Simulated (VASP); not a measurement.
# The (0 0 1) face of TiHg in VASP, part 4 of 6

Wanted: how the (0 0 1) face of TiHg relaxes, and what it costs to take an electron out. The start is a cell from a database of measured crystal structures.

VASP 6.6.1, plane waves and PAW; the level of theory is named at each step.

So far. Step 3 (Surface relaxation): The run ended after 15 ionic steps, 0.029 eV below its first step, once the forces on the free atoms met EDIFFG = -0.03. Step 4 (Vacuum level and density of states): The vacuum level lies 4.23 eV above the Fermi level at the upper face; the two faces differ by 0.18 eV, the step that the slab's dipole of 0.009 e·Å makes.

## 5. Tunnelling image, filled states within 1 eV

Level of this step: PBEsol; plane waves and PAW (Ti_sv, Hg) (VASP).

A partial density over this window, at constant height above the top atom, is the Tersoff-Hamann picture of a tunnelling image.

Contents of INCAR:

```
SYSTEM = TiHg
PREC = Normal
ENCUT = 300
EDIFF = 1E-05
NELM = 120
ISMEAR = 1
SIGMA = 0.2
LREAL = .FALSE.
ALGO = Fast
GGA = PS
NBANDS = 54
LWAVE = .FALSE.
LCHARG = .FALSE.
ISTART = 1
LPARD = .TRUE.
NBMOD = -3
EINT = -1 0
LSEPB = .FALSE.
LSEPK = .FALSE.
```

Contents of POSCAR:

```
TiHg
1.0
    3.0090000000      0.0000000000      0.0000000000
    0.0000000000      3.0090000000      0.0000000000
    0.0000000000      0.0000000000     25.1025000000
Ti Hg
3 3
Direct
    0.5000000000      0.5000000000      0.2987750200
    0.5000000000      0.5000000000      0.4597550000
    0.5000000000      0.5000000000      0.6173447037
    0.0000000000      0.0000000000      0.3792650100
    0.0000000000      0.0000000000      0.5383864911
    0.0000000000      0.0000000000      0.6937903930
```

Contents of KPOINTS:

```
Automatic mesh
0
Gamma
9 9 1
0 0 0
```

The projector-augmented-wave data sets are Ti_sv and Hg (PBE family, release 64).

The WAVECAR or CHGCAR of an earlier step is read.

The run is started by

```sh
$ mpirun -np 2 vasp_std
```

What it wrote:

```text
[banner, memory and clock lines left out]
running    2 mpi-ranks, on    1 nodes
 distrk:  each k-point on    2 cores,    1 groups
 distr:  one band on    1 cores,    2 groups

 POSCAR found type information on POSCAR TiHg
 POSCAR found :  2 types and       6 ions
|                                                                             |
|               ----> ADVICE to this user running VASP <----                  |
|                                                                             |
|     You enforced a specific xc type in the INCAR file but a different       |
|     [... a line on the potential file left out ...]
|     I HOPE YOU KNOW WHAT YOU ARE DOING!                                     |
|                                                                             |

 LDA part: xc-table for (Slater+PW92), standard interpolation
 found WAVECAR, reading the header
 POSCAR, INCAR and KPOINTS ok, starting setup
 FFT: planning ... GRIDC
 FFT: planning ... GRID_SOFT
 FFT: planning ... GRID
 reading WAVECAR
 the WAVECAR file was read successfully
Calculating partial charge density.
NDMOD =  -3
Energy range w.r.t. Fermi energy from INCAR:   -1.000   0.000
Efermi =    0.968
No KPOINTS given: use all of them.

*****************************************************
* Parameters from pardens
*****************************************************

NBMOD is set to  -3
Selected energy range (EINT)   -0.0323   0.9677
Selected all k-points to calculate charge density.
k-point no.    1; bands inside the range    4
  33  34  35  36
k-point no.    2; bands inside the range    4
  33  34  35  36
k-point no.    3; bands inside the range    5
  33  34  35  36  37
k-point no.    4; bands inside the range    6
  33  34  35  36  37  38
k-point no.    5; bands inside the range    5
  34  35  36  37  38
k-point no.    6; bands inside the range    4
  33  34  35  36
k-point no.    7; bands inside the range    4
  33  34  35  36
k-point no.    8; bands inside the range    4
  33  34  35  36
k-point no.    9; bands inside the range    4
  34  35  36  37
k-point no.   10; bands inside the range    1
  33
k-point no.   11; bands inside the range    4
  32  33  34  35
k-point no.   12; bands inside the range    3
  34  35  36
k-point no.   13; bands inside the range    4
  32  33  34  35
k-point no.   14; bands inside the range    2
  34  35
k-point no.   15; bands inside the range    3
  33  34  35
Finished calculating partial charge density.
VASP will stop now.
```

The job ended after 2.2 s (2 MPI ranks of AMD EPYC 7R43, shared host).

Parts of OUTCAR (step 5):

```text
   NELECT =      72.0000    total number of electrons

[... 8 parts as in an earlier step ...]

[... 2 further parts left out ...]
```

Local density of states in the window along a and b. Constant height, 2.5 Å above the top atom.

Ten even steps from '_' (1.12 × 1e-3 e/Å³) to '@' (1.58 × 1e-3 e/Å³), each cell a mean:
```
@@@@@@@@%%####**++++====----------====++++**####%%@@@@@@
@@@@@@%%%%##****++======----------======++****##%%%%@@@@
%%%%%%%%####**++++====--------------====++++**####%%%%%%
%%%%######**++++==------::::::::::------==++++**######%%
####******++====----::::::......::::::----====++******##
******++++====----::::..............::::----====++++****
++++++======--::::......__________......::::--======++++
========----::::......______________......::::----======
======----::::......__________________......::::----====
----------::::....______________________....::::--------
--------::::......______________________......::::------
--------::::::....______________________....::::::------
====------::::....______________________....::::------==
========----::::....__________________....::::----======
++++++====----::::......__________......::::----====++++
****++++++====--::::::..............::::::--====++++++**
********++++====----::::..........::::----====++++******
########****++====----::::::::::::::----====++****######
%%%%%%%%##****++====------::::::------====++****##%%%%%%
@@@@@@%%%%##****++====--------------====++****##%%%%@@@@
@@@@@@@@%%####**++++====----------====++++**####%%@@@@@@
@@@@@@@@%%%%##**++++======------======++++**##%%%%@@@@@@
```
Columns: along a (fractional) from 0 to 0.964; rows upwards: along b (fractional) from 0 to 0.964.

Partial charge density in the ca plane at fractional y = 0.000, with atoms of Hg within 0.2 Å of it. It is the smooth field of the valence electrons, not physical close to the nuclei.

Values in units of 1e-2 Å⁻³, 5 rows by 16 columns, each cell a mean:
```
0.0 0.0 0.0 0.0 0.3 1.6 3.9 3.3 3.6 5.1 2.7 2.9 3.6 5.5 3.2 3.5
0.0 0.0 0.0 0.0 0.2 1.7 5.4 5.6 3.1 2.6 4.4 6.0 3.1 2.7 4.5 6.6
0.0 0.0 0.0 0.0 0.2 1.7 6.4 7.2 3.1 1.7 5.5 8.3 3.2 1.7 5.4 8.7
0.0 0.0 0.0 0.0 0.2 1.6 4.8 4.6 3.1 3.4 3.7 4.7 3.1 3.7 4.0 5.3
0.0 0.0 0.0 0.0 0.3 1.6 3.8 3.0 4.0 5.7 2.6 2.5 4.2 6.0 3.1 3.1
```
Columns run along c (16.0 Å, from fractional 0.02 to 0.66 of the cell), rows up along a (3.0 Å). Atoms in or near the plane, at fractional coordinates: Hg at (0.38, 0.00), Hg at (0.54, 0.00).

Shared out to the nearest atoms, the partial charge density has 78 % on Ti; its largest share on one atom is 30 % (Ti1), and it takes 4 of the 6 atoms to pass 80 %.

Between its 5th and 95th percentile the partial density varies by a factor of 1.3, which sets the contrast of the image.

## 6. The slab in a field, field -0.2

A field across the slab, with the atoms held, gives the electronic response: the dipole changes linearly with the field, and the energy has a linear term from the slab's own dipole and a quadratic one from its polarisability.

Contents of INCAR:

```
SYSTEM = TiHg
PREC = Normal
ENCUT = 300
EDIFF = 1E-06
NELM = 120
ISMEAR = 1
SIGMA = 0.2
LREAL = .FALSE.
ALGO = Fast
GGA = PS
NBANDS = 44
LORBIT = 11
LWAVE = .FALSE.
LCHARG = .FALSE.
KPAR = 2
IDIPOL = 3
LDIPOL = .TRUE.
DIPOL = 0.5 0.5 0.498
EFIELD = -0.2
LVHAR = .TRUE.
```

POSCAR is that of step 5.

KPOINTS is that of step 5.

The run is started by

```sh
$ mpirun -np 2 vasp_std
```

What it wrote:

```text
[... set-up lines as in an earlier step ...]
 entering main loop
       N       E                     dE             d eps       ncg     rms          rms(c)
DAV:   1     0.621096826105E+03    0.62110E+03   -0.29060E+04  1536   0.114E+03
DAV:   2     0.381830118644E+02   -0.58291E+03   -0.57022E+03  1400   0.401E+02
DAV:   3    -0.216700398469E+02   -0.59853E+02   -0.58856E+02  2080   0.117E+02
DAV:   4    -0.302846964116E+02   -0.86147E+01   -0.85630E+01  2116   0.321E+01
DAV:   5    -0.310923875523E+02   -0.80769E+00   -0.80741E+00  1816   0.782E+00    0.180E+01
RMM:   6    -0.118293615679E+03   -0.87201E+02   -0.10176E+02  1990   0.464E+01    0.261E+01
RMM:   7    -0.396382753894E+02    0.78655E+02   -0.20022E+01  1732   0.210E+01    0.175E+01
RMM:   8    -0.264422492571E+02    0.13196E+02   -0.10687E+01  1803   0.131E+01    0.971E+00
RMM:   9    -0.262006237528E+02    0.24163E+00   -0.22699E+00  1846   0.792E+00    0.797E+00
RMM:  10    -0.462240393127E+02   -0.20023E+02   -0.84162E+00  2026   0.928E+00    0.336E+01
RMM:  11    -0.316765462587E+02    0.14547E+02   -0.15855E+00  1901   0.617E+00    0.154E+01
RMM:  12    -0.258368170697E+02    0.58397E+01   -0.83657E-01  1816   0.335E+00    0.600E+00
RMM:  13    -0.256888668626E+02    0.14795E+00   -0.74716E-01  1947   0.261E+00    0.428E+00
RMM:  14    -0.255086527554E+02    0.18021E+00   -0.19101E-01  2098   0.189E+00    0.254E+00
RMM:  15    -0.254220243689E+02    0.86628E-01   -0.65504E-02  2130   0.900E-01    0.173E+00
RMM:  16    -0.254087570951E+02    0.13267E-01   -0.42028E-02  2178   0.689E-01    0.100E+00
RMM:  17    -0.253957150401E+02    0.13042E-01   -0.18965E-02  2054   0.513E-01    0.550E-01
RMM:  18    -0.254032315108E+02   -0.75165E-02   -0.16477E-02  2066   0.410E-01    0.923E-01
RMM:  19    -0.253953054218E+02    0.79261E-02   -0.12898E-02  2184   0.339E-01    0.343E-01
RMM:  20    -0.253986631440E+02   -0.33577E-02   -0.47750E-03  2354   0.211E-01    0.614E-01
RMM:  21    -0.253956100619E+02    0.30531E-02   -0.54938E-03  2153   0.188E-01    0.247E-01
RMM:  22    -0.253954451388E+02    0.16492E-03   -0.39061E-03  2307   0.136E-01    0.110E-01
RMM:  23    -0.253955304844E+02   -0.85346E-04   -0.20059E-03  2259   0.110E-01    0.325E-02
WARNING in EDDRMM: call to ZHEGV failed, returncode =   8  4     26
RMM:  24    -0.253957054036E+02   -0.17492E-03   -0.16807E-03  2325   0.840E-02    0.340E-02
RMM:  25    -0.253958043147E+02   -0.98911E-04   -0.10845E-03  2183   0.689E-02    0.214E-02
RMM:  26    -0.253958915057E+02   -0.87191E-04   -0.87966E-04  2088   0.565E-02    0.116E-02
RMM:  27    -0.253959614561E+02   -0.69950E-04   -0.70275E-04  1977   0.480E-02    0.876E-03
RMM:  28    -0.253960163850E+02   -0.54929E-04   -0.50762E-04  1770   0.419E-02    0.601E-03
RMM:  29    -0.253960695091E+02   -0.53124E-04   -0.44294E-04  1741   0.375E-02    0.430E-03
RMM:  30    -0.253961018002E+02   -0.32291E-04   -0.31523E-04  1646   0.325E-02    0.608E-03
RMM:  31    -0.253961301914E+02   -0.28391E-04   -0.28173E-04  1562   0.287E-02    0.490E-03
RMM:  32    -0.253961508972E+02   -0.20706E-04   -0.20769E-04  1515   0.259E-02    0.189E-03
WARNING in EDDRMM: call to ZHEGV failed, returncode =   8  4     30
RMM:  33    -0.253961691379E+02   -0.18241E-04   -0.17923E-04  1517   0.238E-02    0.194E-03
WARNING in EDDRMM: call to ZHEGV failed, returncode =   8  4      4
RMM:  34    -0.253961821640E+02   -0.13026E-04   -0.13235E-04  1462   0.216E-02    0.124E-03
RMM:  35    -0.253961933420E+02   -0.11178E-04   -0.11437E-04  1445   0.198E-02    0.120E-03
RMM:  36    -0.253962009507E+02   -0.76087E-05   -0.83426E-05  1360   0.180E-02    0.979E-04
RMM:  37    -0.253962073514E+02   -0.64007E-05   -0.69907E-05  1418   0.168E-02    0.134E-03
RMM:  38    -0.253962116012E+02   -0.42498E-05   -0.50691E-05  1323   0.154E-02    0.788E-04
RMM:  39    -0.253962147875E+02   -0.31863E-05   -0.40864E-05  1231   0.142E-02    0.768E-04
RMM:  40    -0.253962166923E+02   -0.19048E-05   -0.27913E-05  1226   0.134E-02    0.150E-03
RMM:  41    -0.253962179430E+02   -0.12507E-05   -0.21080E-05  1194   0.126E-02    0.201E-03
RMM:  42    -0.253962182304E+02   -0.28749E-06   -0.11391E-05  1191   0.119E-02    0.240E-03
RMM:  43    -0.253962180663E+02    0.16411E-06   -0.64196E-06  1157   0.114E-02
   1 F= -.25396218E+02 E0= -.25392028E+02  d E =-.125707E-01
```

The job ended after 85 s (2 MPI ranks; peak memory 0.29 GiB; 2.8 min of CPU time).

From OUTCAR (step 6):

```text
   NELECT =      72.0000    total number of electrons

 dipolmoment           0.000000      0.000000     -0.130634 electrons x Angstroem

 E-fermi :   0.9284

 k-point     1 :       0.0000    0.0000    0.0000
  band No.  band energies     occupation
    ...
     33       0.0148      2.00000
     34       0.2266      2.00001
     35       0.3173      2.00014
     36       0.4399      2.00298
     37       0.9706      0.65184
     38       1.8408     -0.00000
     39       2.1333     -0.00000
     40       2.2180     -0.00000
     41       2.2261     -0.00000
     42       2.5475     -0.00000
    ...

  Total       -2.8174496     -2.8174496     -1.3789871      0.0000000      0.0000000      0.0000000
  in kB      -19.8611953    -19.8611953     -9.7209664      0.0000000      0.0000000      0.0000000
  external PRESSURE =     -16.4811190 kB  Pullay stress =       0.0000000 kB

 POSITION                                       TOTAL-FORCE (eV/Angst)
 -----------------------------------------------------------------------------------
      1.50450      1.50450      7.50000        -0.000000      0.000000      0.260258
      1.50450      1.50450     11.54100        -0.000000      0.000000     -0.152448
      1.50450      1.50450     15.49690         0.000000     -0.000000     -0.004411
      0.00000      0.00000      9.52050         0.000000      0.000000     -0.102567
      0.00000      0.00000     13.51485         0.000000      0.000000     -0.001588
      0.00000      0.00000     17.41587         0.000000      0.000000      0.000756
 -----------------------------------------------------------------------------------
    total drift:                                0.000000      0.000000     -0.004067

  FREE ENERGIE OF THE ION-ELECTRON SYSTEM (eV)
  ---------------------------------------------------
  free  energy   TOTEN  =       -25.3962180663 eV

  energy  without entropy=      -25.3836473643  energy(sigma->0) =      -25.39202783

 vacuum level on the upper side and lower side of the slab         6.268         4.044

[... 8 parts as in an earlier step ...]

[... 9 further parts left out ...]
```

Numbers from this step:

```yaml
electronic_cycles: 43
free_energy_toten: -25.40 eV
energy_at_zero_smearing: -25.39 eV
fermi_energy: 0.9284 eV
dipole_moment: 0, 0, -0.1306 e·Å
```

Zero at the Fermi level. Table of planar average of the electrostatic potential by height:

height (Å), planar average of the electrostatic potential (eV) and a bar from the least value:
```
      0.0        3.8 ############################
      0.5        3.1 ###########################
      1.0        3.2 ###########################
      1.5        3.3 ###########################
      2.0        3.4 ###########################
      2.5        3.5 ###########################
      3.0        3.6 ###########################
      3.5        3.7 ###########################
      4.0        3.8 ############################
      4.5        3.9 ############################
      5.0        3.8 ############################
      5.5        3.5 ###########################
      6.0        2.5 #########################
      6.5        0.0 ######################
      7.0       -8.1 ########
      7.5      -13.4 
      8.0       -8.1 ########
      8.5       -1.9 ##################
      9.0       -4.6 ##############
      9.5       -6.9 ##########
     10.0       -5.0 ##############
     10.5       -2.1 ##################
     11.0       -7.5 ##########
     11.5      -13.4 
     12.0       -9.0 #######
     12.5       -2.5 ##################
     13.0       -4.8 ##############
     13.5       -7.0 ##########
     14.0       -5.0 #############
     14.5       -2.3 ##################
     15.0       -8.3 ########
     15.5      -13.4 
     16.0       -8.6 ########
     16.5       -3.1 #################
     17.0       -5.6 #############
     17.5       -6.7 ###########
     18.0       -3.4 ################
     18.5        1.4 ########################
     19.0        3.5 ###########################
     19.5        4.2 ############################
     20.0        4.4 ############################
     20.5        4.5 #############################
     21.0        4.6 #############################
     21.5        4.7 #############################
     22.0        4.8 #############################
     22.5        4.9 #############################
     23.0        5.0 ##############################
     23.5        5.1 ##############################
     24.0        5.2 ##############################
     24.5        5.3 ##############################
```

Force by atom:

```csv
atom,x (eV/Å),y (eV/Å),z (eV/Å),size
Ti1,0.000,0.000,0.260,0.260
Ti2,0.000,0.000,-0.152,0.152
Ti3,0.000,0.000,-0.004,0.004
Hg4,0.000,0.000,-0.103,0.103
Hg5,0.000,0.000,-0.002,0.002
Hg6,0.000,0.000,0.001,0.001
```

VASP counts the dipole in electrons times Å, so a positive number points the physical dipole along −c. A positive EFIELD is likewise a physical field along −c.

Energy at zero smearing: -25.39203 eV.

(Continued in part 5 of 6.)

[Lines on the potential files, build, host, timing and source positions are cut from VASP's logs without a mark.]

[Logs are printed without paths, hosts, clocks, repeated set-up lines and the standing remarks that a program may print on its own settings, such as how far it seeks lower states.]

[Hosts, paths, dates, database ids (printed as entryN), source tags and the programs' standing remarks are cut or masked in the printed files.]

[In band tables of VASP the shares of atoms and orbitals are scaled to a sum of 1 inside the atoms' spheres.]

[Runs that stopped without an error message from VASP are left out.]
